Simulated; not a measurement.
Level of theory: DFT PBE, scalar-relativistic, plane waves, PAW. All cells share a 420 eV cutoff and Γ-centred k meshes spaced at most about 0.3 Å⁻¹ (about 0.25 or finer for metals, 2π included). No spin polarisation.

All energies are static (0 K, no zero-point motion).

Problem. Order these relaxed structures of Ga2SbN3 by energy, lowest first, with the energy over the lowest of them.
A.

Space group Imm2 (No. 44). a = 3.257 Å, b = 10.685 Å, c = 4.760 Å, α = 90.00°, β = 90.00°, γ = 90.00°
| atom | site | symmetry | x | y | z |
| --- | --- | --- | --- | --- | --- |
| Ga | 4d | m.. | 0.0000 | 0.3272 | 0.9974 |
| Sb | 2a | mm2 | 0.0000 | 0.0000 | 0.0174 |
| N | 2b | mm2 | 0.5000 | 0.0000 | 0.6900 |
| N | 4d | m.. | 0.5000 | 0.3072 | 0.7739 |

B.

Space group P3m1 (No. 156). a = 3.252 Å, b = 3.252 Å, c = 9.174 Å, α = 90.00°, β = 90.00°, γ = 120.00°
| atom | site | symmetry | x | y | z |
| --- | --- | --- | --- | --- | --- |
| Ga | 1c | 3m. | 0.6667 | 0.3333 | 0.3292 |
| Ga | 1b | 3m. | 0.3333 | 0.6667 | 0.0432 |
| Sb | 1a | 3m. | 0.0000 | 0.0000 | 0.6799 |
| N | 1c | 3m. | 0.6667 | 0.3333 | 0.5530 |
| N | 1b | 3m. | 0.3333 | 0.6667 | 0.2726 |
| N | 1a | 3m. | 0.0000 | 0.0000 | 0.9921 |

C.

Space group Cc (No. 9). a = 5.761 Å, b = 11.010 Å, c = 5.606 Å, α = 90.00°, β = 111.03°, γ = 90.00°
| atom | site | symmetry | x | y | z |
| --- | --- | --- | --- | --- | --- |
| Ga | 4a | 1 | 0.4997 | 0.2638 | 0.4963 |
| Ga | 4a | 1 | 0.0038 | 0.0847 | 0.4967 |
| Sb | 4a | 1 | 0.4971 | 0.1007 | 0.0147 |
| N | 4a | 1 | 0.3622 | 0.2738 | 0.1187 |
| N | 4a | 1 | 0.8523 | 0.3626 | 0.1315 |
| N | 4a | 1 | 0.4099 | 0.4220 | 0.6172 |

Solution. C (0 meV/atom), B (26 meV/atom), A (47 meV/atom). Counting N atoms around Ga and Sb (those within 1.25 times the shortest such distance or 1.15 times the sum of covalent radii, 1.27 where that leaves under three): C has Ga 4, Sb 3; B has Ga 4, Sb 3; A has Ga 4, Sb 4. All come from invented guesses. The lowest form computed isn't among them: it has space group Cmc2_1 (No. 36), 13.9 Å³/atom and lies 45 meV/atom below the best shown. Even the lowest of the cells shown lies +0.09 eV/atom against the elements.

The k mesh leaves some 4 meV/atom of noise in the energy of each metallic cell. No dispersion correction is applied, so the spacing and binding between layers, chains or molecules are poorly described (P3m1), and this can change margins and order among such cells. Spin–orbit coupling, which can matter for Sb, is left out. Cells relaxed within their symmetry can be saddle points. Some structure types and database cells were kept out of the candidates from the start, so a known form may be missing.
